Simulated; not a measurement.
An input:

```yaml
crystal:
  lattice:
    - [-1.1646087104, 1.1646087104, 1.1646087104]
    - [1.1646087104, -1.1646087104, 1.1646087104]
    - [1.1646087104, 1.1646087104, -1.1646087104]
  atoms:
    - { symbol: C, position: [0.0, 0.0, 0.0] }
hamiltonian:
  xc: lda
  pseudopotentials:
    kind: paw
    paw:
      C: "pseudopotentials/C.paw"
basis:
  ecutwfc: 420
  fft_grid_basis: typed
kpoints:
  mp_grid: { grid: [31, 31, 31], shift: [0, 0, 0] }
magnetization:
  spin_polarized: false
scf:
  occupations: { method: fermi_dirac, width: 0.1 }
```

Terminal output

```
Warning: the record states the generating functional pbe (its physics header spells it `PBE`), which answers neither for hamiltonian.xc's functional nor for the lda family's — results may be inconsistent (PPs are generated against a specific XC)
Engine: dft, aarch64-unknown-linux-gnu
Pseudopotentials: kind: paw
Pseudopotential: C, paw, valence charge 4, recommended cutoff 420 eV (normal) 
Functional definition: SPW92
  exchange = slater_x
  correlation = pw_c
Crystal: 1 atoms, lattice volume = 6.318 Å³
Basis set: ecut = 420 eV, 135 PW (Γ)
Bands: 6, of which v1, the nominal top of the filled ones, is band 2 counted from 1 (1 counted from 0)
Symmetry: 48 space group operations
Space group: Im-3m (ITA 229), of the structure as read, at distance tolerance 1.8e-5 Å
k-points: 816 of 29791
Non-local potential: C, projectors of the file, l = 0: 2, l = 1: 2, l = 2: 1
PAW form: soft (Blöchl's): semilocal exchange-correlation on the pseudo side does not see the compensation charge
PAW frozen core: C, regenerated for the run's functional, and the local potential with it (the file was generated under x = pbe(κ = 0.804, μ = 0.2195149727645171), c = pbe(β = 0.06672455060314922))
PAW one-centre angular grid: C, 110 points (default); XC on 64 Gauss nodes
Initial density: superposition of atomic densities (neutral atoms: chi_scale 0, normalization atom), corrected by the library's trained network
Initial wavefunctions: pseudopotential atomic-orbital guess
Functional: x = slater, c = lda
SCF iter   1: F=—  HF=-238.640598 eV  |F-HF|=—  |Δ(HF+E_count)|=         —  Δρ=3.56e-3  dr2=1.69e-4  ethr=1.77e-3  ⟨swp⟩=4.9  Hψ=37774  notcnv=0
SCF iter   2: F=—  HF=-238.640485 eV  |F-HF|=—  |Δ(HF+E_count)|=   1.13e-4  Δρ=1.91e-3  dr2=5.97e-5  ethr=4.23e-6  ⟨swp⟩=1.1  Hψ=11540  notcnv=0
SCF iter   3: F=—  HF=-238.640495 eV  |F-HF|=—  |Δ(HF+E_count)|=   1.01e-5  Δρ=4.48e-4  dr2=7.55e-6  ethr=1.49e-6  ⟨swp⟩=2.0  Hψ=6323  notcnv=0
SCF iter   4: F=—  HF=-238.640492 eV  |F-HF|=—  |Δ(HF+E_count)|=   2.64e-6  Δρ=1.60e-4  dr2=9.77e-7  ethr=1.89e-7  ⟨swp⟩=1.1  Hψ=4925  notcnv=0
iter 5 did not close the SCF: its close was put off for the readings that it lacked (scf_convergence_deferred on its scf_iter line)
SCF iter   5: F=-238.640492 eV  HF=-238.640492 eV  |F-HF|=1.71e-9  |Δ(HF+E_count)|=   4.14e-7  Δρ=9.41e-6  dr2=3.30e-9  ethr=2.44e-8  ⟨swp⟩=2.0  Hψ=6379  notcnv=0
SCF iter   6: F=-238.640492 eV  HF=-238.640492 eV  |F-HF|=1.93e-12  |Δ(HF+E_count)|=   1.35e-9  Δρ=4.39e-7  dr2=5.88e-12  ethr=8.25e-11  ⟨swp⟩=1.0  Hψ=13647  notcnv=0
SCF 1 converged in 6 iterations: F = -238.640492 eV  dr2 = 5.88e-12
SCF converged after 6 iterations
Free energy (F): -238.640492 eV
Harris-Foulkes:  -238.640492 eV  (|F-HF|=1.93e-12)
Internal energy: -238.629051 eV  (E = F + TS)
E sigma→0 (E₀):  -238.634772 eV
Entropy (-TS):   -0.011441 eV (-11.441 meV/atom)
Fermi energy:    12.306921 eV
--- Per-component energies (eV) ---
  E_band       = 19.193792
  E_kinetic    = 81.034520
  E_local      = -36.738388  (includes V_loc(G=0)·N_el)
  E_nonlocal   = 29.031469
  E_hartree    = 4.446903
  E_xc         = -46.706453
  E_vxc        = -57.974667  (∫ρ·V_xc dr)
  E_paw        = -89.772716  (= ΣΔE_a)
  E_vpaw       = -5.052944  (= ΣTr[D̂ρ^β])
  E_aug_tail   = 0.000003  (compensation charges beyond the density's cutoff)
  E_ewald      = -179.987222
  E_core_change = 0.062833  (= ΣΔE_core)
  E_smearing   = -0.011441  (= −TS)
  E_closure    = 0.000000  (closes the sum)
  Σ components = -238.640492   (vs F -238.640492, Δ=0.00e0)
```

Cost: the run behind this took 1.1 s on 2 threads of Arm Neoverse V2. The host was shared, so the time is rough. The program was a development build.
